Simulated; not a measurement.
NbW:

```
CELL_PARAMETERS angstrom
0.00000 2.67934 2.67934
2.67934 0.00000 2.67934
2.67934 2.67934 0.00000
ATOMIC_POSITIONS crystal
Nb 0.00000 0.00000 0.00000
W 0.50000 0.50000 0.50000
```

The cell was built by a generator and needn't be a form met in nature.

| Item | Value |
| --- | --- |
| Program | unnamed code |
| Task | single point |
| Functional | PBE |
| Potentials or basis | built-in PAW |
| Cutoff | 420 eV (not typed: the program's choice for these potentials) |
| k mesh | 9 × 9 × 9 |
| Occupations | fermi-dirac, width 0.05 eV |
| Spin | no spin polarisation |

On this cell: pressure -0.1 GPa; largest force zero by symmetry; band gap on the k mesh none (metal or under the smearing width).

The same run follows on a disturbed copy (atoms moved at random, drawn with an rms of 0.05 Å):

```
Nb W
1.0
     0.00000    2.67934    2.67934
     2.67934    0.00000    2.67934
     2.67934    2.67934    0.00000
Nb W
1 1
Cartesian
  -0.0117 -0.0114 -0.0289
  2.6788 2.6770 2.6852
```

Task: What does the disturbed cell give?

Result: The energy (extrapolated to zero smearing) moves by +5.2 meV/atom; pressure 0.0 GPa; largest force 0.549 eV/Å; band gap on the k mesh none (metal or under the smearing width).

Forces on the atoms (eV/Å):
```
Nb   0.164  0.133  0.507
W   -0.164 -0.133 -0.507
```

Stress tensor (GPa, compression positive):
```
-0.03  0.00 -0.01
 0.00 -0.04 -0.01
-0.01 -0.01  0.17
```

Of two timed runs behind this (PBE single point; inputs of 2 atoms), the shorter needed 1.3 s of wall time and the longer 15 s, on one thread of Intel Xeon at 2.3 GHz. Launch command: `dft run input.yaml --threads 1 --pin off --max-ram 3584MiB --backend cpu --events-out ev --progress --plain --runs-dir out`. The hosts were shared, and the program was a development build.
